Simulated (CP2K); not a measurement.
# SiGe at PBE/SZV: moving one setting at a time

Which settings matter? One reference run, then one change at a time; some changes are unwise on purpose.

Program: CP2K 2026.2. Level of theory: PBE/SZV, atoms fixed, no spin polarisation. These are calculated values, not measurements.

### Step 1. The starting structure

The structure is trigonal, space group R-3m (No. 166). The conventional cell has a = 3.925 Å, b = 3.925 Å, c = 19.232 Å, α = 90.00°, β = 90.00°, γ = 120.00°. Si (site symmetry 3m) has 3 Si at 2.39 Å and 1 Ge at 2.40 Å in its first shell of neighbours. Ge (site symmetry 3m) is surrounded by 1 Si at 2.40 Å and 3 Ge at 2.42 Å.

As a file:

```
Si Ge
1.0
     6.79942    0.00000    0.00000
     5.66630    3.75834    0.00000
     5.66630    1.70836    3.34763
Si Ge
2 2
Direct
  0.18612 0.18612 0.18612
  0.81388 0.81388 0.81388
  0.68898 0.68898 0.68898
  0.31102 0.31102 0.31102
```

The structure type (ordered alloy on diamond lattice) is imposed and need not be the compound's stable one.

### Step 2. The reference run

A small atomic basis brings errors of its own in gap and pressure, and the grid adds noise to the pressure.

Input file run.inp:

```
&GLOBAL
 PROJECT run
 RUN_TYPE ENERGY_FORCE
 PRINT_LEVEL LOW
&END GLOBAL
&FORCE_EVAL
 METHOD QS
 STRESS_TENSOR ANALYTICAL
 &DFT
  BASIS_SET_FILE_NAME BASIS_MOLOPT
  POTENTIAL_FILE_NAME GTH_POTENTIALS
  &QS
   EXTRAPOLATION USE_GUESS
  &END QS
  &MGRID
   CUTOFF 350
   REL_CUTOFF 50
  &END MGRID
  &XC
   &XC_FUNCTIONAL PBE
   &END XC_FUNCTIONAL
  &END XC
  &KPOINTS
   SCHEME MONKHORST-PACK 5 5 5
   SYMMETRY F
   FULL_GRID F
  &END KPOINTS
  &SCF
   ADDED_MOS 10
   EPS_SCF 1e-6
   MAX_SCF 80
   &DIAGONALIZATION
   &END DIAGONALIZATION
   &MIXING
    METHOD BROYDEN_MIXING
    ALPHA 0.3
   &END MIXING
   &SMEAR
    METHOD FERMI_DIRAC
    ELECTRONIC_TEMPERATURE [K] 232
   &END SMEAR
   &PRINT
    &ITERATION_INFO
    &END ITERATION_INFO
   &END PRINT
  &END SCF
  &PRINT
   &BAND_STRUCTURE
    FILE_NAME bands.bs
    ADDED_MOS 6
    &KPOINT_SET
     UNITS B_VECTOR
     SPECIAL_POINT 0.00000000 0.00000000 0.00000000
     NPOINTS 0
    &END KPOINT_SET
    &KPOINT_SET
     UNITS B_VECTOR
     SPECIAL_POINT 0.50000000 0.50000000 0.50000000
     NPOINTS 0
    &END KPOINT_SET
    &KPOINT_SET
     UNITS B_VECTOR
     SPECIAL_POINT 0.81250251 0.18749749 0.50000000
     NPOINTS 0
    &END KPOINT_SET
    &KPOINT_SET
     UNITS B_VECTOR
     SPECIAL_POINT 0.50000000 -0.18749749 0.18749749
     NPOINTS 0
    &END KPOINT_SET
    &KPOINT_SET
     UNITS B_VECTOR
     SPECIAL_POINT 0.50000000 0.00000000 0.00000000
     NPOINTS 0
    &END KPOINT_SET
    &KPOINT_SET
     UNITS B_VECTOR
     SPECIAL_POINT 0.34374875 -0.34374875 0.00000000
     NPOINTS 0
    &END KPOINT_SET
    &KPOINT_SET
     UNITS B_VECTOR
     SPECIAL_POINT 0.65625125 0.00000000 0.34374875
     NPOINTS 0
    &END KPOINT_SET
    &KPOINT_SET
     UNITS B_VECTOR
     SPECIAL_POINT 0.50000000 0.00000000 0.50000000
     NPOINTS 0
    &END KPOINT_SET
    &KPOINT_SET
     UNITS B_VECTOR
     SPECIAL_POINT 0.40885400 0.40885400 -0.17968800
     NPOINTS 0
    &END KPOINT_SET
   &END BAND_STRUCTURE
  &END PRINT
 &END DFT
 &SUBSYS
  &CELL
   A 6.79942009 0.00000000 0.00000000
   B 5.66630467 3.75833806 0.00000000
   C 5.66630467 1.70835542 3.34763002
  &END CELL
  &COORD
   SCALED
   Si 0.18611894 0.18611894 0.18611894
   Ge 0.68897697 0.68897697 0.68897697
   Si 0.81388106 0.81388106 0.81388106
   Ge 0.31102303 0.31102303 0.31102303
  &END COORD
  &KIND Si
   BASIS_SET SZV-MOLOPT-SR-GTH
   POTENTIAL GTH-PBE
  &END KIND
  &KIND Ge
   BASIS_SET SZV-MOLOPT-SR-GTH
   POTENTIAL GTH-PBE
  &END KIND
 &END SUBSYS
 &PRINT
  &STRESS_TENSOR
  &END STRESS_TENSOR
  &FORCES
  &END FORCES
 &END PRINT
&END FORCE_EVAL
```

Started as:

```sh
cp2k.psmp -i run.inp
```

Standard output (excerpt; [...] marks lines left out):

```text
[...]
 CP2K| version string:                                       CP2K version 2026.2
[...]
                             - Atoms:                                          4
[...]
                             - Spherical basis functions:                     16
[...]
 Number of electrons:                                                         16
[...]
     1 NoMix/Diag. 0.30E+00    0.4     0.85484466       -15.3398951523 -1.53E+01
[...]
    10 Broy./Diag. 0.30E+00    0.6     0.00000062       -15.6142031103 -1.20E-05
  *** SCF run converged in    10 steps ***
[...]
  Overlap energy of the core charge distribution:               0.00000002161990
  Self energy of the core charge distribution:                -37.23271325769705
  Core Hamiltonian energy:                                      8.78602884344617
  Hartree energy:                                              17.65800872306118
  Exchange-correlation energy:                                 -4.82552744077115
  Electronic entropic energy:                                  -0.00000000000000
  Fermi energy:                                                 0.25131550708178
  Total energy:                                               -15.61420311034095
  Total energy (extrapolated to T->0):                        -15.61420311034095
[...]
 ENERGY| Total FORCE_EVAL ( QS ) energy [hartree]            -15.614206185500111
 FORCES| Atomic forces [hartree/bohr]
 FORCES|   Atom     x               y               z               |f|
 FORCES|      1  9.05609912E-03  2.73083723E-03  1.67131335E-03   9.60539908E-03
 FORCES|      2 -1.61989350E-02 -4.88351780E-03 -2.99149750E-03   1.71814813E-02
 FORCES|      3 -9.05616126E-03 -2.73085206E-03 -1.67131135E-03   9.60546154E-03
 FORCES|      4  1.61989972E-02  4.88353263E-03  2.99149550E-03   1.71815438E-02
 FORCES| Sum     3.80404042E-13  1.38096132E-13  7.61738762E-14
 FORCES| Total atomic force                                       4.11801209E-13
 STRESS| Analytical stress tensor [bar]
 STRESS|                        x                   y                   z
 STRESS|      x        2.86496747344E+04   3.29841658292E+03   2.02417431836E+03
 STRESS|      y        3.29841658292E+03   1.86964468235E+04   6.12792230222E+02
 STRESS|      z        2.02417431836E+03   6.12792230222E+02   1.80738449795E+04
 STRESS| 1/3 Trace                                             2.18066555125E+04
 STRESS| Determinant                                           9.40538740711E+12
[...]
```

It took 7.6 s on 2 threads of Intel Xeon Platinum 8488C (Sapphire Rapids), shared host; peak memory 0.47 GiB.

Gap 1.65 eV; pressure 2.2 GPa.

### Step 3. Change: CUTOFF = 280

Edit run.inp of step 2 so:

```diff
@@ -15,3 +15,3 @@
   &MGRID
-   CUTOFF 350
+   CUTOFF 280
    REL_CUTOFF 50
```

Started as:

```sh
cp2k.psmp -i run.inp
```

Standard output (excerpt; [...] marks lines left out):

```text
[...]
 CP2K| version string:                                       CP2K version 2026.2
[...]
                             - Atoms:                                          4
[...]
                             - Spherical basis functions:                     16
[...]
 Number of electrons:                                                         16
[...]
     1 NoMix/Diag. 0.30E+00    0.4     0.85483721       -15.3398958200 -1.53E+01
[...]
    10 Broy./Diag. 0.30E+00    0.6     0.00000062       -15.6142031340 -1.20E-05
  *** SCF run converged in    10 steps ***
[...]
  Overlap energy of the core charge distribution:               0.00000002161990
  Self energy of the core charge distribution:                -37.23271325769705
  Core Hamiltonian energy:                                      8.78602877027418
  Hartree energy:                                              17.65800872055154
  Exchange-correlation energy:                                 -4.82552738873240
  Electronic entropic energy:                                  -0.00000000000000
  Fermi energy:                                                 0.25131562858185
  Total energy:                                               -15.61420313398383
  Total energy (extrapolated to T->0):                        -15.61420313398383
[...]
 ENERGY| Total FORCE_EVAL ( QS ) energy [hartree]            -15.614206127201605
 FORCES| Atomic forces [hartree/bohr]
 FORCES|   Atom     x               y               z               |f|
 FORCES|      1  9.05593142E-03  2.73078667E-03  1.67128239E-03   9.60522121E-03
 FORCES|      2 -1.61987506E-02 -4.88346220E-03 -2.99146345E-03   1.71812857E-02
 FORCES|      3 -9.05599355E-03 -2.73080150E-03 -1.67128039E-03   9.60528366E-03
 FORCES|      4  1.61988128E-02  4.88347703E-03  2.99146145E-03   1.71813481E-02
 FORCES| Sum     2.90698021E-13  9.71531883E-14  5.88322793E-14
 FORCES| Total atomic force                                       3.12098252E-13
[...]
```

Run time: 7.4 s. Hardware: 2 threads of Intel Xeon Platinum 8488C (Sapphire Rapids), shared host; peak memory 0.39 GiB.

Against the reference run the gap moves by 0.00 eV and the energy by 0.0 meV/atom.

### Step 4. Change: ALPHA = 0.6

Edit run.inp of step 3 so:

```diff
@@ -15,3 +15,3 @@
   &MGRID
-   CUTOFF 280
+   CUTOFF 350
    REL_CUTOFF 50
@@ -35,3 +35,3 @@
     METHOD BROYDEN_MIXING
-    ALPHA 0.3
+    ALPHA 0.6
    &END MIXING
```

Started as:

```sh
cp2k.psmp -i run.inp
```

Standard output (excerpt; [...] marks lines left out):

```text
[...]
 CP2K| version string:                                       CP2K version 2026.2
[...]
                             - Atoms:                                          4
[...]
                             - Spherical basis functions:                     16
[...]
 Number of electrons:                                                         16
[...]
     1 NoMix/Diag. 0.60E+00    0.4     0.85484466       -15.3398951523 -1.53E+01
[...]
     9 Broy./Diag. 0.60E+00    0.6     0.00000017       -15.6142066313 -2.29E-06
  *** SCF run converged in     9 steps ***
[...]
  Overlap energy of the core charge distribution:               0.00000002161990
  Self energy of the core charge distribution:                -37.23271325769705
  Core Hamiltonian energy:                                      8.78602868805904
  Hartree energy:                                              17.65800783114679
  Exchange-correlation energy:                                 -4.82552991447280
  Electronic entropic energy:                                  -0.00000000000000
  Fermi energy:                                                 0.25131575688784
  Total energy:                                               -15.61420663134411
  Total energy (extrapolated to T->0):                        -15.61420663134411
[...]
 ENERGY| Total FORCE_EVAL ( QS ) energy [hartree]            -15.614206185500434
 FORCES| Atomic forces [hartree/bohr]
 FORCES|   Atom     x               y               z               |f|
 FORCES|      1  9.05600088E-03  2.73080761E-03  1.67129521E-03   9.60529489E-03
 FORCES|      2 -1.61988345E-02 -4.88348748E-03 -2.99147893E-03   1.71813746E-02
 FORCES|      3 -9.05606301E-03 -2.73082244E-03 -1.67129321E-03   9.60535733E-03
 FORCES|      4  1.61988966E-02  4.88350231E-03  2.99147693E-03   1.71814371E-02
 FORCES| Sum     3.76691733E-13  1.36432532E-13  7.12758845E-14
 FORCES| Total atomic force                                       4.06928433E-13
[...]
```

Wall time 7.3 s (2 threads of Intel Xeon Platinum 8488C (Sapphire Rapids), shared host); peak memory 0.47 GiB.

Against the reference run the gap moves by 0.00 eV and the energy by 0.0 meV/atom.

### Step 5. Change: KPOINTS = 3x3x3

Edit run.inp of step 4 so:

```diff
@@ -23,3 +23,3 @@
   &KPOINTS
-   SCHEME MONKHORST-PACK 5 5 5
+   SCHEME MONKHORST-PACK 3 3 3
    SYMMETRY F
@@ -35,3 +35,3 @@
     METHOD BROYDEN_MIXING
-    ALPHA 0.6
+    ALPHA 0.3
    &END MIXING
```

Started as:

```sh
cp2k.psmp -i run.inp
```

Standard output (excerpt; [...] marks lines left out):

```text
[...]
 CP2K| version string:                                       CP2K version 2026.2
[...]
                             - Atoms:                                          4
[...]
                             - Spherical basis functions:                     16
[...]
 Number of electrons:                                                         16
[...]
     1 NoMix/Diag. 0.30E+00    0.3     0.89494162       -15.3398951523 -1.53E+01
[...]
    10 Broy./Diag. 0.30E+00    0.5     0.00000028       -15.5954144153 -9.89E-06
  *** SCF run converged in    10 steps ***
[...]
  Overlap energy of the core charge distribution:               0.00000002161990
  Self energy of the core charge distribution:                -37.23271325769705
  Core Hamiltonian energy:                                      8.81216388672051
  Hartree energy:                                              17.65568415740194
  Exchange-correlation energy:                                 -4.83054922329779
  Electronic entropic energy:                                  -0.00000000000000
  Fermi energy:                                                 0.25219097369591
  Total energy:                                               -15.59541441525248
  Total energy (extrapolated to T->0):                        -15.59541441525248
[...]
 ENERGY| Total FORCE_EVAL ( QS ) energy [hartree]            -15.595417668563108
 FORCES| Atomic forces [hartree/bohr]
 FORCES|   Atom     x               y               z               |f|
 FORCES|      1  9.93215963E-03  2.99496010E-03  1.83303354E-03   1.05345903E-02
 FORCES|      2 -1.39525234E-02 -4.20622768E-03 -2.57676780E-03   1.47988173E-02
 FORCES|      3 -9.93222808E-03 -2.99498261E-03 -1.83303052E-03   1.05346607E-02
 FORCES|      4  1.39525919E-02  4.20625019E-03  2.57676478E-03   1.47988877E-02
 FORCES| Sum    -9.50507034E-14 -1.40555970E-14 -1.45543300E-14
 FORCES| Total atomic force                                       9.71803712E-14
[...]
```

It took 6.9 s on 2 threads of Intel Xeon Platinum 8488C (Sapphire Rapids), shared host; peak memory 0.47 GiB.

Against the reference run the gap moves by 0.00 eV and the energy by +127.8 meV/atom.

### Step 6. Change: REL_CUTOFF = 80

Edit run.inp of step 5 so:

```diff
@@ -16,3 +16,3 @@
    CUTOFF 350
-   REL_CUTOFF 50
+   REL_CUTOFF 80
   &END MGRID
@@ -23,3 +23,3 @@
   &KPOINTS
-   SCHEME MONKHORST-PACK 3 3 3
+   SCHEME MONKHORST-PACK 5 5 5
    SYMMETRY F
```

Started as:

```sh
cp2k.psmp -i run.inp
```

Standard output (excerpt; [...] marks lines left out):

```text
[...]
 CP2K| version string:                                       CP2K version 2026.2
[...]
                             - Atoms:                                          4
[...]
                             - Spherical basis functions:                     16
[...]
 Number of electrons:                                                         16
[...]
     1 NoMix/Diag. 0.30E+00    0.6     0.85484466       -15.3398950779 -1.53E+01
[...]
    10 Broy./Diag. 0.30E+00    1.0     0.00000062       -15.6142030379 -1.20E-05
  *** SCF run converged in    10 steps ***
[...]
  Overlap energy of the core charge distribution:               0.00000002161990
  Self energy of the core charge distribution:                -37.23271325769705
  Core Hamiltonian energy:                                      8.78602885443462
  Hartree energy:                                              17.65800873151936
  Exchange-correlation energy:                                 -4.82552738774287
  Electronic entropic energy:                                  -0.00000000000000
  Fermi energy:                                                 0.25131554414169
  Total energy:                                               -15.61420303786604
  Total energy (extrapolated to T->0):                        -15.61420303786604
[...]
 ENERGY| Total FORCE_EVAL ( QS ) energy [hartree]            -15.614206112565043
 FORCES| Atomic forces [hartree/bohr]
 FORCES|   Atom     x               y               z               |f|
 FORCES|      1  9.05606762E-03  2.73082773E-03  1.67130754E-03   9.60536567E-03
 FORCES|      2 -1.61989732E-02 -4.88352929E-03 -2.99150454E-03   1.71815217E-02
 FORCES|      3 -9.05612976E-03 -2.73084256E-03 -1.67130554E-03   9.60542812E-03
 FORCES|      4  1.61990353E-02  4.88354413E-03  2.99150254E-03   1.71815842E-02
 FORCES| Sum     3.70752040E-13  1.35484506E-13  6.74547224E-14
 FORCES| Total atomic force                                       4.00453825E-13
[...]
```

It took 12 s on 2 threads of Intel Xeon Platinum 8488C (Sapphire Rapids), shared host; peak memory 0.47 GiB.

Against the reference run the gap moves by 0.00 eV and the energy by 0.0 meV/atom.

### Step 7. Change: ELECTRONIC_TEMPERATURE = 1000

Edit run.inp of step 6 so:

```diff
@@ -16,3 +16,3 @@
    CUTOFF 350
-   REL_CUTOFF 80
+   REL_CUTOFF 50
   &END MGRID
@@ -39,3 +39,3 @@
     METHOD FERMI_DIRAC
-    ELECTRONIC_TEMPERATURE [K] 232
+    ELECTRONIC_TEMPERATURE [K] 1000
    &END SMEAR
```

Started as:

```sh
cp2k.psmp -i run.inp
```

Standard output (excerpt; [...] marks lines left out):

```text
[...]
 CP2K| version string:                                       CP2K version 2026.2
[...]
                             - Atoms:                                          4
[...]
                             - Spherical basis functions:                     16
[...]
 Number of electrons:                                                         16
[...]
     1 NoMix/Diag. 0.30E+00    0.4     0.85455679       -15.3398951523 -1.53E+01
[...]
    10 Broy./Diag. 0.30E+00    0.6     0.00000049       -15.6142036035 -1.11E-05
  *** SCF run converged in    10 steps ***
[...]
  Overlap energy of the core charge distribution:               0.00000002161990
  Self energy of the core charge distribution:                -37.23271325769705
  Core Hamiltonian energy:                                      8.78602921669822
  Hartree energy:                                              17.65800797636417
  Exchange-correlation energy:                                 -4.82552740201329
  Electronic entropic energy:                                  -0.00000015845685
  Fermi energy:                                                 0.25009239493012
  Total energy:                                               -15.61420360348330
  Total energy (extrapolated to T->0):                        -15.61420352425487
[...]
 ENERGY| Total FORCE_EVAL ( QS ) energy [hartree]            -15.614206199668937
 FORCES| Atomic forces [hartree/bohr]
 FORCES|   Atom     x               y               z               |f|
 FORCES|      1  9.05597663E-03  2.73080030E-03  1.67129074E-03   9.60526917E-03
 FORCES|      2 -1.61988241E-02 -4.88348435E-03 -2.99147702E-03   1.71813637E-02
 FORCES|      3 -9.05603878E-03 -2.73081513E-03 -1.67128874E-03   9.60533163E-03
 FORCES|      4  1.61988863E-02  4.88349919E-03  2.99147502E-03   1.71814261E-02
 FORCES| Sum     3.78853199E-13  1.39139568E-13  7.46690036E-14
 FORCES| Total atomic force                                       4.10444912E-13
[...]
```

Wall time 7.5 s (2 threads of Intel Xeon Platinum 8488C (Sapphire Rapids), shared host); peak memory 0.47 GiB.

Against the reference run the gap moves by 0.00 eV and the energy by 0.0 meV/atom.

### Step 8. Change: KPOINTS = 1x1x1

Edit run.inp of step 7 so:

```diff
@@ -23,3 +23,3 @@
   &KPOINTS
-   SCHEME MONKHORST-PACK 5 5 5
+   SCHEME MONKHORST-PACK 1 1 1
    SYMMETRY F
@@ -39,3 +39,3 @@
     METHOD FERMI_DIRAC
-    ELECTRONIC_TEMPERATURE [K] 1000
+    ELECTRONIC_TEMPERATURE [K] 232
    &END SMEAR
```

Started as:

```sh
cp2k.psmp -i run.inp
```

Standard output (excerpt; [...] marks lines left out):

```text
[...]
 CP2K| version string:                                       CP2K version 2026.2
[...]
                             - Atoms:                                          4
[...]
                             - Spherical basis functions:                     16
[...]
 Number of electrons:                                                         16
[...]
     1 NoMix/Diag. 0.30E+00    0.3     1.32015751       -15.3398951523 -1.53E+01
[...]
    10 Broy./Diag. 0.30E+00    0.6     0.00000038       -14.7663509740  1.04E-05
  *** SCF run converged in    10 steps ***
[...]
  Overlap energy of the core charge distribution:               0.00000002161990
  Self energy of the core charge distribution:                -37.23271325769705
  Core Hamiltonian energy:                                      9.99408871580895
  Hartree energy:                                              17.43390739334182
  Exchange-correlation energy:                                 -4.96163384703328
  Electronic entropic energy:                                  -0.00000000000001
  Fermi energy:                                                 0.27076491322669
  Total energy:                                               -14.76635097395966
  Total energy (extrapolated to T->0):                        -14.76635097395966
[...]
 ENERGY| Total FORCE_EVAL ( QS ) energy [hartree]            -14.766339545580756
 FORCES| Atomic forces [hartree/bohr]
 FORCES|   Atom     x               y               z               |f|
 FORCES|      1  2.63126023E-02  7.93380012E-03  4.85705485E-03   2.79085866E-02
 FORCES|      2  2.02517515E-02  6.10598499E-03  3.73749340E-03   2.14798824E-02
 FORCES|      3 -2.63131480E-02 -7.93382111E-03 -4.85693522E-03   2.79090863E-02
 FORCES|      4 -2.02512057E-02 -6.10596399E-03 -3.73761303E-03   2.14793827E-02
 FORCES| Sum     7.60037866E-13 -1.21215538E-13 -6.16144288E-13
 FORCES| Total atomic force                                       9.85892767E-13
[...]
```

Run time: 7.4 s. Hardware: 2 threads of Intel Xeon Platinum 8488C (Sapphire Rapids), shared host; peak memory 0.47 GiB.

Against the reference run the gap moves by -0.07 eV and the energy by +5767.9 meV/atom.

### Step 9. Results

| change | ends | gap (eV) | energy (meV/atom) | pressure (GPa) | time |
| --- | --- | --- | --- | --- | --- |
| none | converged | 1.65 | 0 | 2.2 | 7.6 s |
| CUTOFF = 280 | converged | 0.00 | 0.0 | 0.0 | 7.4 s |
| ALPHA = 0.6 | converged | 0.00 | 0.0 | 0.0 | 7.3 s |
| KPOINTS = 3x3x3 | converged | 0.00 | +127.8 | +0.4 | 6.9 s |
| REL_CUTOFF = 80 | converged | 0.00 | 0.0 | 0.0 | 12 s |
| ELECTRONIC_TEMPERATURE = 1000 | converged | 0.00 | 0.0 | 0.0 | 7.5 s |
| KPOINTS = 1x1x1 | converged | -0.07 | +5767.9 | +28.0 | 7.4 s |

The first row holds values, the others changes from it. Keys are the program's: temperature in eV (tblite) or K (CP2K), cutoffs in Ry, CUTOFP in Å. Among the numerical settings, KPOINTS = 1x1x1 moves the energy most (+5767.9 meV/atom). The runs test settings. The reference's gap and pressure are those of this cheap level and cell, not checked here against a higher level, and such methods can miss a gap or a metal outright.
